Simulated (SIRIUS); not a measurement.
Crystal: AlCl.

```
CELL_PARAMETERS angstrom
0.00000 2.84863 2.84863
2.84863 0.00000 2.84863
2.84863 2.84863 0.00000
ATOMIC_POSITIONS crystal
Al 0.50000 0.50000 0.50000
Cl 0.00000 0.00000 0.00000
```

The cell was built by a generator and needn't be a form met in nature.

Base run:

```yaml
Program: SIRIUS 7.10.0
Functional: LDA
Potentials_or_basis: PseudoDojo 0.4.1 PBE standard (scalar relativistic)
Cutoff: 807 eV
Density_cutoff: 3227 eV
k_mesh: 8 × 8 × 8
Occupations: fermi-dirac, width 0.05 eV
Spin: no spin polarisation
```

Its results: band gap on the k mesh 0.72 eV; pressure 2.7 GPa.

The run is repeated on the same cell with these changes: functional from LDA to PBEsol; libxc names from ["XC_LDA_X", "XC_LDA_C_PW"] to ["XC_GGA_X_PBE_SOL", "XC_GGA_C_PBE_SOL"]. What comes out?

Band gap on the k mesh 0.70 eV; pressure 3.4 GPa.

Caveats: the potentials were made for another functional, which shifts forces and pressure.

A k mesh can miss the band edges.

Wall-clock times with 2 atoms in the input: PBEsol single point, 15 s; LDA single point, 16 s. They ran on one thread of Arm Neoverse V2. This isn't a like-for-like benchmark. The hosts were shared with other jobs, which can slow a run.
